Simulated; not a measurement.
# GeBr2: a closer look at a trial structure, part 2 of 2

The task, for GeBr2: repeat the electronic structure at other levels of theory.

DFT PBE, scalar-relativistic, plane waves, PAW. The steps go on from the part before.

### Step 3. The same geometry with PBEsol

input.yaml reads:

```yaml
crystal:
  lattice:
    - [8.537522, 0.006055, 0.0]
    - [0.001884, 7.081559, 0.0]
    - [0.0, 0.0, 30.217114]
  atoms:
    - { symbol: Ge, position: [0.00368, 0.021132, 0.262361] }
    - { symbol: Ge, position: [0.503651, -0.020931, 0.267239] }
    - { symbol: Ge, position: [0.246369, 0.520791, 0.262317] }
    - { symbol: Ge, position: [0.746279, 0.47896, 0.2671] }
    - { symbol: Br, position: [0.222792, 0.185284, 0.213615] }
    - { symbol: Br, position: [0.781652, 0.146666, 0.210639] }
    - { symbol: Br, position: [-0.031653, 0.353258, 0.318808] }
    - { symbol: Br, position: [0.527295, 0.314791, 0.315892] }
    - { symbol: Br, position: [0.281633, 0.854149, 0.318871] }
    - { symbol: Br, position: [0.722976, 0.814985, 0.315923] }
    - { symbol: Br, position: [0.468295, 0.646023, 0.210644] }
    - { symbol: Br, position: [1.027031, 0.684893, 0.213598] }
  periodic: [true, true, false]
basis:
  ecutwfc: 420
kpoints:
  mp_grid: { grid: [4, 4, 1] }
  band_path:
    path: [[0.5, 0.0, 0.0], [0.0, 0.0, 0.0], [0.0, -0.5, 0.0]]
    npoints: 10
hamiltonian:
  xc: pbesol
scf:
  occupations: { method: gaussian, width: 0.02 }
  n_extra_bands: 30
output:
  forces: true
  stress: true
  eigenvalues: true
  populations: true
  dos: { projected: true, de: 0.02, nscf_kmesh: { grid: [6, 6, 1] } }
  bader: false
  write_density: true
  write_potential: true
  elf: true
  volumetric_format: npy
```

Started as:

```console
> dft run input.yaml --threads 4 --pin off --max-ram 8192MiB --backend cpu --events-out ev --progress --plain --runs-dir out
```

What it wrote:

```text
Warning: RAYON_NUM_THREADS=4 ignored (pool sized by the plan → 4); use --threads N
scf.n_extra_bands = 30 over 56 filled bands (N_el = 112.0): the run solves 86 bands
Engine: dft, aarch64-unknown-linux-gnu
Pseudopotentials: kind: paw
Pseudopotential: Ge, paw, valence charge 14, recommended cutoff 420 eV (normal), Ge.paw
Pseudopotential: Br, paw, valence charge 7, recommended cutoff 420 eV (normal), Br.paw
Functional definition: PBEsol
  exchange = pbesol_x
  correlation = pbesol_c
Crystal: 12 atoms, lattice volume = 1826.895 Å³
Basis set: ecut = 420 eV, 35743 PW (Γ), exchange–correlation on 120×96×432 points (8 copies of the dense FFT grid, shifted against one another)
Bands: 86, of which v1, the nominal top of the filled ones, is band 56 counted from 1 (55 counted from 0)
Symmetry: 1 space group operations
Space group: P1 (ITA 1), of the structure as read, at distance tolerance 1.2e-4 Å
k-points: 10 of 16 (time reversal used)
Non-local potential: Ge, projectors of the file, l = 0: 2, l = 1: 2, l = 2: 3, l = 3: 1
Non-local potential: Br, projectors of the file, l = 0: 2, l = 1: 2, l = 2: 2
PAW form: soft (Blöchl's): semilocal exchange-correlation on the pseudo side does not see the compensation charge
PAW frozen core: Ge, regenerated for the run's functional, and the local potential with it (the file was generated under x = pbe(κ = 0.804, μ = 0.2195149727645171), c = pbe(β = 0.06672455060314922))
PAW frozen core: Br, regenerated for the run's functional, and the local potential with it (the file was generated under x = pbe(κ = 0.804, μ = 0.2195149727645171), c = pbe(β = 0.06672455060314922))
PAW one-centre angular grid: Ge, 590 points (default); XC on 64 Gauss nodes
PAW one-centre angular grid: Br, 110 points (default); XC on 64 Gauss nodes
Initial density: superposition of atomic densities (neutral atoms: chi_scale 0, normalization atom), corrected by the library's trained network
Initial wavefunctions: pseudopotential atomic-orbital guess
Functional: x = pbesol(κ = 0.804, μ = 0.12345679012345678), c = pbesol(β = 0.046)
SCF iter   1: F=—  HF=-38912.218386 eV  |F-HF|=—  |Δ(HF+E_count)|=         —  Δρ=6.94e-4  dr2=2.83e-2  ethr=1.77e-3  ⟨swp⟩=10.0  Hψ=5075  notcnv=0  defer=125
preconditioner: auto → Resta (q_TF=auto, 1.713 Å⁻¹)  ε∞=1.4  [insulator: Δε(μ)=2.432 eV  Ē_g=11.263 eV  σ=0.020 eV  W_gap=1.00  n_scr=146 (ndim 8)  ℏωp=7.4 eV  f_vac=0.770  D(μ)=0.00/eV (n_scr^D=0)  ε∞_Penn≈1.4  vacuum switching on, ρ_ref=9.2e-3 e/Å³]
SCF iter   2: F=—  HF=-38912.210654 eV  |F-HF|=—  |Δ(HF+E_count)|=   7.73e-3  Δρ=4.34e-4  dr2=3.71e-3  ethr=2.53e-5  ⟨swp⟩=4.2  Hψ=1938  notcnv=0  defer=248
SCF iter   3: F=—  HF=-38912.210984 eV  |F-HF|=—  |Δ(HF+E_count)|=   3.30e-4  Δρ=1.87e-4  dr2=9.25e-4  ethr=3.31e-6  ⟨swp⟩=2.3  Hψ=1247  notcnv=0  defer=248
SCF iter   4: F=—  HF=-38912.211471 eV  |F-HF|=—  |Δ(HF+E_count)|=   4.87e-4  Δρ=5.51e-5  dr2=1.46e-4  ethr=8.25e-7  ⟨swp⟩=3.0  Hψ=1070  notcnv=0  defer=248
SCF iter   5: F=—  HF=-38912.211497 eV  |F-HF|=—  |Δ(HF+E_count)|=   2.56e-5  Δρ=3.44e-5  dr2=1.46e-4  ethr=1.30e-7  ⟨swp⟩=2.3  Hψ=898  notcnv=0  defer=248
SCF iter   6: F=—  HF=-38912.211480 eV  |F-HF|=—  |Δ(HF+E_count)|=   1.64e-5  Δρ=1.34e-5  dr2=2.83e-6  ethr=1.30e-7  ⟨swp⟩=2.0  Hψ=794  notcnv=0  defer=248
SCF iter   7: F=—  HF=-38912.211701 eV  |F-HF|=—  |Δ(HF+E_count)|=   2.21e-4  Δρ=5.25e-6  dr2=3.88e-7  ethr=2.53e-9  ⟨swp⟩=2.7  Hψ=1312  notcnv=0  defer=248
SCF iter   8: F=-38912.211702 eV  HF=-38912.211702 eV  |F-HF|=1.04e-7  |Δ(HF+E_count)|=   8.55e-7  Δρ=1.25e-6  dr2=4.02e-8  ethr=8.93e-11  ⟨swp⟩=35.8  Hψ=10989  notcnv=0
SCF 1 converged in 8 iterations: F = -38912.211702 eV  dr2 = 4.02e-8
NSCF: frozen V_eff on 21 k-points
NSCF: frozen V_eff on 20 k-points
WARN: The output density's exchange-correlation potential varies sharply where the density is thin. Do not read a vacuum level from v_tot or v_xc, or from such a field of the output density. On a cell that repeats whose density bears no net charge and no dipole along the vacuum's axis use v_es (v_loc + v_h of the components); under efield.dipole_correction with no amplitude use v_es + v_field, which holds any external_charges[].barrier, or the levels of the report's work_function block, which leave it out; under a non-zero efield.amplitude the vacuum is tilted and has no level; on a cell that repeats and bears such a dipole with no correction it is tilted too, and efield.dipole_correction with no amplitude gives each side of its ramp a level where efield: is served; in a cell that repeats whose density bears a net charge (total_charge, or a fill off its count) it is curved and has none; of a slab under crystal.periodic whose density bears no net charge use v_es, which has a level on each side, short of where the two are joined; of another it falls or rises all the way out and has none; of a slab beside external_charges read slab_vacuum_level instead, which it has where they leave it neutral. The grid or the basis barely resolves most such structure, and the values can differ between equally converged runs; as a rule a tighter scf.convergence.dr2_threshold does not remove it. Where the density itself ripples (under the LDA too) a higher basis.ecutwfc lessens it. The files hold the spikes' plane waves up to the density's cutoff. Files: v_tot_of_output_density and the like, and their columns of v_z.tsv (output.write_potential); v_xc_of_output_density and the like, and their columns of v_comp_z.tsv (output.write_potential_components). Measured: with its Gaussian average of σ = 0.25 Å subtracted twice, the exchange-correlation potential is over 0.1 eV at 270 of the grid points where the equally averaged density (valence and model cores) is under 1e-3 e/Å³, and 0.246 eV at the most among them, at an averaged density of 9.0e-4 e/Å³. The input density's (outcome.potential() and, of a run that writes arrays, v_tot and v_xc) is over 0.1 eV, so measured, at 286 points of its own thin density, 0.244 eV at the most. See output.write_potential in the manual, Limitations
SCF converged after 8 iterations
Free energy (F): -38912.211702 eV
Harris-Foulkes:  -38912.211702 eV  (|F-HF|=1.04e-7)
Internal energy: -38912.211702 eV  (E = F + TS)
E sigma→0 (E₀):  -38912.211702 eV
Fermi energy:    -5.438676 eV
--- Per-component energies (eV) ---
  E_band       = -2057.133844
  E_kinetic    = 1490.452970
  E_local      = -127640.411800  (includes V_loc(G=0)·N_el)
  E_nonlocal   = 2218.354346
  E_hartree    = 62121.581204
  E_xc         = -2382.095424
  E_vxc        = -1075.358072  (∫ρ·V_xc dr)
  E_paw        = -25511.048415  (= ΣΔE_a)
  E_vpaw       = -1293.328932  (= ΣTr[D̂ρ^β])
  E_aug_tail   = 0.001137  (compensation charges beyond the density's cutoff)
  E_ewald      = 50786.544374
  E_core_change = 4.409908  (= ΣΔE_core)
  E_smearing   = -0.000000  (= −TS)
  E_closure    = -0.000000  (closes the sum)
  Σ components = -38912.211702   (vs F -38912.211702, Δ=0.00e0)
--- Forces (eV/Å), atoms counted from 1 ---
  atom   1  Ge    -0.00482124     0.03887540    -0.08231187
  atom   2  Ge    -0.00303913    -0.03873319     0.08080993
  atom   3  Ge     0.00223438     0.04103139    -0.08542872
  atom   4  Ge     0.00478726    -0.04011123     0.08174367
  atom   5  Br    -0.06521010     0.00732960     0.22897572
  atom   6  Br     0.06759975    -0.00586823     0.25655125
  atom   7  Br    -0.06726628     0.00699417    -0.25459670
  atom   8  Br     0.06472279    -0.00656004    -0.22871256
  atom   9  Br     0.06902187     0.00520732    -0.25547555
  atom  10  Br    -0.06739358    -0.00681817    -0.22914201
  atom  11  Br    -0.06920868    -0.00722656     0.25752792
  atom  12  Br     0.06857210     0.00587511     0.23006230
  max |Σ_I F_I| component: 4.43e-6 eV/Å
--- 2D stress c σ (N/m, compression-positive) ---
       -1.191902      -0.005352       0.000000
       -0.005352      -1.166310       0.000000
        0.000000       0.000000       0.000000
  P = ½ c Tr σ = -1.1791 N/m
--- Band table (eV; the first three rows and the last of 10) ---
  k-point 0: bands = ["-30.5120", "-30.5095", "-30.5081", "-30.5075", "-30.5040", "-30.5037", "-30.5028", "-30.5015", "-30.4949", "-30.4940", "-30.4936", "-30.4930", "-30.4926", "-30.4917", "-30.4911", "-30.4908", "-30.4841", "-30.4831", "-30.4827", "-30.4814", "-20.9174", "-20.5529", "-20.4362", "-20.3344", "-20.2791", "-20.2751", "-20.2303", "-20.2172", "-13.7771", "-13.7526", "-13.6360", "-13.1457", "-10.3351", "-9.8182", "-9.8088", "-9.6854", "-9.5425", "-9.3815", "-8.9991", "-8.9389", "-8.6918", "-8.4566", "-8.4333", "-8.2873", "-8.0481", "-7.9883", "-7.8553", "-7.8260", "-7.8120", "-7.7915", "-7.6878", "-7.6098", "-7.2631", "-7.1755", "-6.8302", "-6.7005", "-4.2142", "-3.2166", "-3.0978", "-3.0280", "-2.7739", "-2.6452", "-2.3766", "-2.3648", "-2.3571", "-2.0279", "-2.0069", "-1.9330 (-1.9330°)", "-0.4820 (-0.4840°)", "-0.3094 (-0.3155°)", "0.0269", "0.5153", "0.6322", "1.0928", "1.1754", "1.2084", "1.2456", "1.3219", "1.3751", "1.5083", "1.5860", "1.5958", "1.9980", "2.0820", "2.1208", "2.2378"]
  k-point 1: bands = ["-30.5114", "-30.5095", "-30.5086", "-30.5079", "-30.5039", "-30.5036", "-30.5029", "-30.5017", "-30.4948", "-30.4941", "-30.4934", "-30.4929", "-30.4924", "-30.4918", "-30.4912", "-30.4908", "-30.4841", "-30.4831", "-30.4827", "-30.4813", "-20.8553", "-20.5134", "-20.5032", "-20.3777", "-20.3071", "-20.2989", "-20.2022", "-20.1999", "-13.7723", "-13.6760", "-13.6381", "-13.2065", "-10.1289", "-10.0755", "-10.0156", "-9.3379", "-9.3211", "-9.2512", "-9.0325", "-8.9498", "-8.6857", "-8.5715", "-8.4585", "-8.3271", "-8.0908", "-8.0716", "-7.9859", "-7.9461", "-7.8466", "-7.8071", "-7.6901", "-7.6112", "-7.1361", "-7.0049", "-6.9603", "-6.7926", "-3.7763", "-3.2972", "-3.1729", "-2.9636", "-2.8993", "-2.8485", "-2.4600", "-2.3748", "-2.3193", "-2.0826", "-1.9435", "-1.9010", "-0.2458 (-0.2484°)", "-0.1650 (-0.1695°)", "0.1752 (0.1752°)", "0.2229", "0.3101", "0.7552", "0.7945", "0.9742", "1.3456", "1.3785", "1.5220", "1.6117", "1.7321", "1.7867", "1.8871", "2.0694", "2.1168", "2.1493"]
  k-point 2: bands = ["-30.5105", "-30.5096", "-30.5094", "-30.5083", "-30.5038", "-30.5032", "-30.5031", "-30.5019", "-30.4948", "-30.4941", "-30.4931", "-30.4928", "-30.4923", "-30.4919", "-30.4913", "-30.4907", "-30.4841", "-30.4832", "-30.4827", "-30.4813", "-20.6955", "-20.6897", "-20.4200", "-20.4160", "-20.3389", "-20.3382", "-20.1873", "-20.1871", "-13.7430", "-13.7414", "-13.3961", "-13.3927", "-10.1779", "-10.1761", "-9.5711", "-9.5681", "-9.0653", "-9.0595", "-8.9452", "-8.9415", "-8.8465", "-8.8419", "-8.5411", "-8.5350", "-8.0230", "-8.0177", "-7.9534", "-7.9512", "-7.8329", "-7.8315", "-7.6484", "-7.6478", "-7.2148", "-7.2104", "-6.7912", "-6.7869", "-3.4502", "-3.4461", "-3.2731", "-3.2666", "-2.5800", "-2.5778", "-2.5295", "-2.5199", "-2.2777", "-2.2759", "-1.8907", "-1.8898", "-0.1387 (-0.1387°)", "-0.1374 (-0.1374°)", "0.1763 (0.1751°)", "0.1767 (0.1755°)", "0.3948 (0.3909°)", "0.3958 (0.3919°)", "0.8630", "0.8685", "1.2516", "1.2517", "1.3924", "1.3926", "1.9038", "1.9080", "1.9469", "1.9510", "2.0997", "2.1018"]
  k-point 9: bands = ["-30.5101", "-30.5098", "-30.5093", "-30.5085", "-30.5037", "-30.5033", "-30.5030", "-30.5020", "-30.4942", "-30.4937", "-30.4935", "-30.4930", "-30.4924", "-30.4918", "-30.4915", "-30.4908", "-30.4838", "-30.4830", "-30.4829", "-30.4816", "-20.6205", "-20.6156", "-20.5507", "-20.5449", "-20.2653", "-20.2614", "-20.2118", "-20.2108", "-13.6060", "-13.6015", "-13.5070", "-13.5050", "-9.8134", "-9.8130", "-9.7280", "-9.7253", "-9.4869", "-9.4853", "-9.1001", "-9.0944", "-8.6536", "-8.6494", "-8.5735", "-8.5708", "-8.1385", "-8.1335", "-8.0289", "-8.0232", "-7.7884", "-7.7860", "-7.6859", "-7.6833", "-6.8447", "-6.8398", "-6.7979", "-6.7940", "-3.1454", "-3.1433", "-3.0268", "-3.0167", "-2.6536", "-2.6515", "-2.6188", "-2.6140", "-2.3454", "-2.3435", "-2.0697", "-2.0662", "0.3140 (0.3140°)", "0.3141 (0.3141°)", "0.5089 (0.5086°)", "0.5116 (0.5113°)", "0.6699 (0.6691°)", "0.6726 (0.6718°)", "0.7437 (0.7422°)", "0.7454 (0.7439°)", "0.9067 (0.9026°)", "0.9094 (0.9052°)", "1.0597 (1.0536°)", "1.0621 (1.0559°)", "1.6453", "1.6484", "1.6966", "1.6992", "1.8072", "1.8089"]
  ° read free of the cell's end (the report's vacuum.weakly_bound_levels)
--- Löwdin populations: 12 sites ---
  site symbol       q [e]
     0     Ge     13.6644
     1     Ge     13.6645
     2     Ge     13.6644
     3     Ge     13.6642
     4     Br      7.1138
     5     Br      7.1376
     6     Br      7.1373
     7     Br      7.1140
     8     Br      7.1379
     9     Br      7.1148
    10     Br      7.1379
    11     Br      7.1151
  spilling = 0.002983 (of n_electrons = 112.000000)
```

Wall time 5.1 min (4 threads of Arm Neoverse V2, shared host); peak memory 5.3 GiB.

Site by site:

| atom | Löwdin electrons |
| --- | --- |
| Ge1 | 13.66 |
| Ge2 | 13.66 |
| Ge3 | 13.66 |
| Ge4 | 13.66 |
| Br5 | 7.11 |
| Br6 | 7.14 |
| Br7 | 7.14 |
| Br8 | 7.11 |
| Br9 | 7.14 |
| Br10 | 7.11 |
| Br11 | 7.14 |
| Br12 | 7.12 |

The Löwdin counts miss 0.33 of the 112 electrons, which the atomic orbitals do not span, so they are no charges.

From bands.tsv, the levels nearest the gap at the path's corners, in eV from the valence-band top:

```tsv
point	band 53	band 54	band 55	band 56	band 57	band 58	band 59	band 60
Y	-0.17	-0.16	-0.02	-0.02	3.23	3.23	3.68	3.68
Γ	-0.61	-0.52	-0.18	-0.05	2.44	3.44	3.56	3.62
Z	-0.56	-0.56	-0.14	-0.13	3.20	3.21	3.38	3.39
```

Highest filled and lowest empty level along the path:

```
distance (1/Å)  highest filled (eV)  lowest empty (eV)
          0.00                -0.02               3.23
          0.15                 0.00               2.84
          0.29                -0.04               2.49
          0.46                -0.09               2.53
          0.63                -0.10               2.98
          0.81                -0.13               3.20
```

States per cell in windows of 1 eV, from dos.tsv and pdos.tsv (zero at the valence-band top):

```csv
from,to,total,Ge 4s,Ge 4p,Br 4p
-7,-6,4.35,2.94,0.01,1.01
-6,-5,0.00,0.00,0.00,0.00
-5,-4,0.00,0.00,0.00,0.00
-4,-3,6.51,0.03,1.85,4.48
-3,-2,12.90,0.12,2.72,9.85
-2,-1,19.20,0.10,0.74,18.20
-1,0,9.32,1.64,0.29,7.32
0,1,0.07,0.01,0.00,0.05
1,2,0.00,0.00,0.00,0.00
2,3,0.79,0.01,0.59,0.10
3,4,10.09,0.04,7.15,2.05
4,5,13.12,0.04,8.43,3.60
5,6,0.00,0.00,0.00,0.00
6,7,6.80,0.00,0.06,0.03
7,8,14.30,0.00,0.12,0.05
```

A further 60 or so states lie below the table's range.

Density in a lattice plane of the grid's cell (edges 8.54 and 7.08 Å, at 0.211 of the third edge), which holds Br.

Values in e/Å³, 10 rows by 12 columns:
```
0.12 0.10 0.04 0.02 0.02 0.05 0.06 0.03 0.03 0.04 0.05 0.06
0.87 0.68 0.13 0.03 0.08 0.34 0.40 0.12 0.02 0.01 0.03 0.25
0.45 1.02 0.31 0.06 0.30 1.13 0.96 0.47 0.05 0.01 0.06 0.66
1.12 0.98 0.22 0.08 0.35 1.08 0.90 0.53 0.06 0.02 0.05 0.41
0.18 0.15 0.07 0.05 0.13 0.39 0.46 0.14 0.04 0.06 0.03 0.07
0.02 0.04 0.10 0.12 0.06 0.05 0.04 0.03 0.03 0.06 0.05 0.02
0.03 0.13 0.69 0.86 0.25 0.03 0.01 0.02 0.12 0.41 0.34 0.08
0.06 0.32 1.04 0.48 0.66 0.06 0.01 0.04 0.49 0.96 1.13 0.30
0.08 0.23 0.98 1.11 0.41 0.05 0.02 0.06 0.53 0.91 1.08 0.35
0.05 0.07 0.15 0.18 0.07 0.03 0.06 0.04 0.14 0.45 0.38 0.12
```
Columns run along the first of these edges and rows up along the second, over one cell in 12 and 10 even steps from the bottom left corner. Atoms in the plane (fractional): Br at (0.22, 0.19), Br at (0.78, 0.15), Br at (0.47, 0.65), Br at (0.03, 0.68).

ELF in the same plane.

Values, 10 rows by 12 columns:
```
0.33 0.27 0.04 0.03 0.02 0.10 0.12 0.04 0.05 0.27 0.11 0.08
0.86 0.87 0.58 0.03 0.41 0.80 0.80 0.51 0.04 0.01 0.09 0.69
0.01 0.43 0.74 0.07 0.73 0.62 0.34 0.83 0.24 0.01 0.34 0.87
0.73 0.82 0.58 0.10 0.70 0.50 0.29 0.86 0.18 0.05 0.15 0.84
0.70 0.52 0.12 0.08 0.31 0.79 0.86 0.61 0.07 0.16 0.05 0.33
0.03 0.05 0.27 0.33 0.08 0.11 0.27 0.05 0.04 0.12 0.10 0.02
0.02 0.57 0.87 0.86 0.69 0.09 0.01 0.04 0.51 0.80 0.80 0.42
0.06 0.74 0.43 0.02 0.86 0.33 0.01 0.23 0.83 0.32 0.62 0.73
0.09 0.57 0.82 0.73 0.84 0.15 0.05 0.16 0.85 0.29 0.52 0.70
0.08 0.12 0.51 0.69 0.33 0.05 0.15 0.07 0.60 0.86 0.79 0.31
```
Columns run along the first of these edges and rows up along the second, over one cell in 12 and 10 even steps from the bottom left corner. Atoms in the plane (fractional): Br at (0.22, 0.19), Br at (0.78, 0.15), Br at (0.47, 0.65), Br at (0.03, 0.68).

Both are smooth fields of the valence electrons: close to the nuclei they are not physical.

Maxima of ELF outside the ion cores: 0.91 in the shell around Br, 0.9 Å from Br; 0.91 beside Br, off the lines to its neighbours, 1.0 Å from Br; 0.65 beside Ge, off the lines to its neighbours, 1.3 Å from Ge.

### Step 4. The levels side by side

| level | gap (eV) | pressure (GPa) | CPU time | against the first |
| --- | --- | --- | --- | --- |
| PBE | 2.52 | n/a | 19 min | × 1 |
| r2SCAN | 2.87 | n/a | 33 min | × 1.7 |
| PBEsol | 2.44 | n/a | 20 min | × 1.1 |

All at the geometry relaxed with the first.

### Step 5. Outcome

This closing draws on all 2 parts.

```
    quantity                          value
gap (r2SCAN)  2.87 eV, indirect on the path
gap (PBEsol)  2.44 eV, indirect on the path
```

In words: The gap runs from 2.44 eV with PBEsol to 2.87 eV with r2SCAN.
